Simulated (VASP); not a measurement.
GaF:

```
Ga F
1.0
     0.00000    2.57696    2.57696
     2.57696    0.00000    2.57696
     2.57696    2.57696    0.00000
Ga F
1 1
Direct
  0.25000 0.25000 0.25000
  0.00000 0.00000 0.00000
```

The cell was built by a generator and needn't be a form met in nature.

```yaml
Program: VASP 6.6.1
Task: relaxation of cell and atoms
Functional: RPBE
Dispersion: D4
Potentials_or_basis: VASP PAW PBE potentials, release 64 (Ga_d, F)
Cutoff: 600 eV
k_mesh: 9 × 9 × 9
Occupations: fermi-dirac, width 0.05 eV
Spin: no spin polarisation
```

At the start: pressure 13.9 GPa; volume 17.11 Å³/atom.

Problem. Where does the relaxation end?

Solution. Over 8 steps the energy falls by 340.8 meV/atom and the volume is 22.52 Å³/atom (+31.6 %); space group F-43m (No. 216, to 0.05 Å).

The path:
| step | energy change (eV) | largest force (eV/Å) | pressure (GPa) | volume (Å³) |
| --- | --- | --- | --- | --- |
| 1 | 0.0000 | 0.0000 | 13.89 | 34.23 |
| 2 | -0.6286 | 0.0000 | 8.57 | 42.12 |
| 3 | 0.3758 | 0.0000 | -11.05 | 72.85 |
| 4 | -0.6386 | 0.0000 | -1.26 | 50.45 |
| 5 | -0.6497 | 0.0000 | -1.53 | 49.14 |
| 6 | -0.6802 | 0.0000 | -0.63 | 45.54 |
| 7 | -0.6766 | 0.0000 | 1.67 | 43.80 |
| 8 | -0.6815 | 0.0000 | -0.13 | 45.04 |

Final structure:
```xyz
2
Lattice="0.0000 2.8240 2.8240 2.8240 0.0000 2.8240 2.8240 2.8240 0.0000" Properties=species:S:1:pos:R:3 pbc="T T T"
Ga    1.4120    1.4120    1.4120
F     0.0000    0.0000    0.0000
```

Caveat: the volume moved by over 15 % at a fixed basis, so the end points are rough; the PAW data sets were made with another functional, which shifts forces and pressure a little.

The RPBE+D4 cell relaxation behind this (2 atoms in its input) needed 2.3 min on one MPI rank of AMD EPYC 7R13 (Zen 3). Launch command: `mpirun -np 1 vasp_std > vasp.out`. The host was shared with other jobs, which can slow a run.
